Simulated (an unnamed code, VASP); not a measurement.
**One calculation of CeH, two programs**

```xyz
2
Lattice="0.1102 2.6215 2.5893 2.7546 -0.0419 2.7413 2.7618 2.7806 -0.0490" Properties=species:S:1:pos:R:3 pbc="T T T"
Ce    2.6594    0.1269    2.6128
H     2.7577    2.6710    2.6970
```

The cell was built by a generator and needn't be a form met in nature.

Alike in both runs: task single point; functional PBE; k mesh 6 × 6 × 6; no spin polarisation.

```csv
,VASP,unnamed code
version,VASP 6.6.1,unnamed code
potentials or method,"VASP PAW PBE potentials, release 64 (Ce, H)",PAW plane waves
plane-wave cutoff (eV),520,420
occupations,"fermi-dirac, width 0.1 eV",fermi-dirac
valence electrons in the cell,13,13
```

|  | VASP | unnamed code | unnamed code less VASP |
| --- | --- | --- | --- |
| pressure (GPa) | -8.0 | -7.8 | +0.18 |
| largest component of the traceless stress (GPa) | 2.18 | 2.18 | -0.005 |
| rms of the force components (eV/Å) | 0.124 | 0.124 | +0.0005 |

Atom by atom the forces differ by 0.000 eV/Å (rms over components).

Caveats: without U or exact exchange the f levels are misplaced, which can close gaps and shift moments and volumes. Spin-orbit coupling is left out, which matters for the levels of Ce. Spin polarisation is off, so any magnetic state and its effect on volume and gap are missing.
